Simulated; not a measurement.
**Property card for C**

Computed with DFT PBE, scalar-relativistic, plane waves, PAW.

Cutoff 420 eV; k points 6×6×8 on the computed 6-atom cell (Γ-centred); Gaussian smearing, width 0.02 eV; no spin polarisation.

The structure is relaxed at this level of theory with its symmetry kept, and needn't be the ground state of this composition.

```
CELL_PARAMETERS angstrom
3.57156 0.00000 0.00000
-1.78578 3.09306 0.00000
0.00000 0.00000 3.37696
ATOMIC_POSITIONS crystal
C 0.23260 0.46519 0.25000
C 0.53481 0.76740 0.58333
C 0.23260 0.76740 0.91667
C 0.76740 0.53481 0.75000
C 0.46519 0.23260 0.08333
C 0.76740 0.23260 0.41667
```

(1) Energy over the standard state (uncorrected)?

(2) Kohn–Sham band gap?

(3) Orbital (Löwdin) character of the top 1 eV of the valence band?

(4) Orbital (Löwdin) character of the lowest 1 eV of the conduction band?

Results:

(1) +0.246 eV/atom.

(2) 4.13 eV.

(3) C 2p 98 %.

(4) C 2p 82 %, C 2s 10 %, unprojected 8 %.

The cell was found from a structure generator's guess, not taken from experiment. Kohn–Sham gaps at this level usually fall short of measured ones. Löwdin shares on free-atom orbitals overweight diffuse shells in the empty bands.

Wall time of the runs with 6 atoms in the input, where recorded: PBE cell relaxation, 5.6 s; PBE single point, 90 s. They ran on one thread of Arm Neoverse V1. The times give a sense of scale, and aren't a controlled comparison. The hosts were shared with other jobs. The program was a development build.
